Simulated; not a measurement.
## KLaSe₂ in the NaFeO2-type structure, explained

Computed with an electronic-structure code (plane waves, PAW, 420 eV cutoff): PBEsol, scalar-relativistic, no spin polarisation, 8×8×8 k-mesh, Gaussian smearing of 0.05 eV. The datasets are the program's generated set soft_2.

The structure was built from a prototype; whether the compound forms in it isn't claimed.

The relaxed structure (symmetry read at 0.01 Å). The structure is trigonal, space group R-3m (No. 166). The conventional cell has a = 4.385 Å, b = 4.385 Å, c = 22.553 Å, α = 90.00°, β = 90.00°, γ = 120.00°. Around K (site symmetry -3m) lie 6 Se at 3.33 Å. Around La (site symmetry -3m) lie 6 Se at 3.00 Å. Se (site symmetry 3m) has 3 La at 3.00 Å and 3 K at 3.33 Å as nearest neighbours. (Shells end 15 % past the nearest neighbour.)

Results at this level of theory:

```
Volume                                                : 31.30 Å³/atom
Band gap                                              : 2.18 eV
Smallest direct gap                                   : 2.51 eV
f electrons (orthogonalised atomic orbitals)          : La 0.25
Formation energy from the elements (0 K, uncorrected) : -1.79 eV/atom
Bulk modulus (Birch–Murnaghan)                        : 34 GPa
Pressure derivative B0′                               : 4.8
```

Formal charges K⁺, La³⁺, Se²⁻ balance and leave closed shells on every ion, so a band insulator is expected, and the gap is 2.18 eV.

Q: What kind of gap is it?

A: It is indirect: 2.18 eV, against 2.51 eV for the smallest direct gap. Within 0.6 eV of the edges the projected states are 89 % Se 4p at the top of the valence band and 70 % La 5d at the bottom of the conduction band. Crossing the gap moves an electron from the anion's filled p shell to the metal's empty orbitals, as in polar semiconductors.

Q: What fixes the bond lengths?

A: Shannon's ionic radii give a check on the bond lengths: K⁺ with 6 neighbours 1.38 Å + Se²⁻ 1.98 Å = 3.36 Å against a computed mean of 3.33 Å; La³⁺ with 6 neighbours 1.03 Å + Se²⁻ 1.98 Å = 3.01 Å against a computed mean of 3.00 Å. Sums and bonds agree within 3 %, so ion sizes set the bond lengths.

Q: How stiff is it, in energy terms?

A: B0·V0 = 33.8 GPa × 31.32 Å³ = 6.61 eV/atom sets the scale: near the minimum ΔE ≈ ½ B0 V0 x², with x = V/V0 − 1, and a pressure of 0.3 GPa squeezes the volume by about 1 %. At the ends of the curve: x = −4.0 % predicts 5.4 meV/atom and the run gives 5.8; x = +4.0 % predicts 5.2 meV/atom and the run gives 4.8. The lopsidedness is anharmonic: atoms resist being pushed together more than being pulled apart.

Kohn–Sham gaps of semilocal functionals lie under measured ones, often by a third or more. Spin–orbit coupling, which matters for such heavy elements, is left out.

Wall-clock times with 4 atoms in the input, where recorded: PBEsol single point, 26 s; PBEsol fixed-volume relaxation (4 runs), 32 to 36 s each. They ran on 4 threads (processor not recorded). Each time covers all that its run computed. The program was a development build.
